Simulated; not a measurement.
# Two states of CrBrO

```
Cr O Br
1.0
     3.73728    0.01348    0.02800
     0.01128    3.12022   -0.01777
     0.06059   -0.04598    8.07252
Cr O Br
2 2 2
Cartesian
  0.8136 0.6835 0.9433
  2.4528 2.2570 7.1067
  0.8961 2.3669 7.6384
  2.7068 0.6056 0.3850
  0.8870 2.2137 2.5436
  2.7766 0.8501 5.5991
```

Single point with r2SCAN, with U_eff = 6.86 eV on Cr d (all-electron-ortho-atomic projectors). Cutoff 500 eV, PAW datasets, 5×6×3 (shifted by 0.5, 0, 0 steps) k mesh, gaussian filling (width 0.019 eV).

State A: Cr1 up, Cr2 down (collinear spin). State B: Cr1 up, Cr2 up (collinear spin).

Q: Which state is lower, and how do they differ?

A: State B is lower by 8.1 meV an atom at zero smearing.

```tsv
state	free energy (meV/atom)	largest moment in a small sphere (μB)	net moment (μB/cell)	gap on mesh (eV)	pressure (GPa)	largest force (eV/Å)
A	8.1	2.48	0.00	2.71	33.6	9.30
B	0.0	2.54	6.00	2.35	33.7	9.28
```

Origin: a strained cell with displaced atoms, so it need not be a known compound. Caveats: an odd or shifted mesh can miss the band edges, so this level's true gap may be smaller; atoms or cell far from equilibrium.

Run times: of two timed runs behind this (inputs of 6 atoms), the shorter needed 3 min of wall time and the longer 3.1 min, on one thread (processor not recorded). The program was a development build.
